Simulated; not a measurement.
This input for La₃InN (antiperovskite structure) was spoiled on purpose:

```yaml
crystal:
  lattice:
    - [5.141968933, 0.0, 0.0]
    - [0.0, 5.141968933, 0.0]
    - [0.0, 0.0, 5.141968933]
  atoms:
    - { symbol: La, position: [0.0, 0.5, 0.5] }
    - { symbol: La, position: [0.5, 0.0, 0.5] }
    - { symbol: La, position: [0.5, 0.5, 0.0] }
    - { symbol: In, position: [0.0, 0.0, 0.0] }
    - { symbol: "N", position: [0.5, 0.5, 0.5] }
basis:
  ecutwfc: 420
  ecutrho_ratio: 4
kpoints:
  mp_grid: { grid: [6, 6, 6] }
hamiltonian:
  xc: pbe
scf:
  occupations: { method: gaussian, width: 0.05 }
  max_iter: 2.5
output:
  forces: true
  stress: true
```

Launched as:
```sh
dft run input.yaml --threads 4 --pin off --max-ram 8192MiB --backend cpu --events-out ev --progress --plain --runs-dir out
```

Question: What is wrong with it?

Answer: A value of the wrong type. Against the sound input: scf.max_iter: 2.5.

What the program printed:

```
Error: YAML parse error: error: line 21 column 13: invalid u64
  --> <input>:21:13
   |
```

The input was refused before any iteration. Run time: 0.04 s on 4 threads of Intel(R) Xeon(R) Platinum 8259CL CPU @ 2.50GHz (Skylake/Cascade Lake), on a shared host, peak memory 0.031 GiB. The run before the change (PBE, 420 eV, 6×6×6 mesh) gave:

| run | P (GPa) | gap on the mesh (eV) | cell moment (μB) | largest force component (eV/Å) |
| --- | --- | --- | --- | --- |
| sound | 0.0 | metal | – | 0.000 |

The start was a prototype's sites filled with these elements; the Crystallography Open Database holds the compound in this structure.

Of that run: The cell is a metal with an odd number of electrons, and spin polarisation wasn't tried.
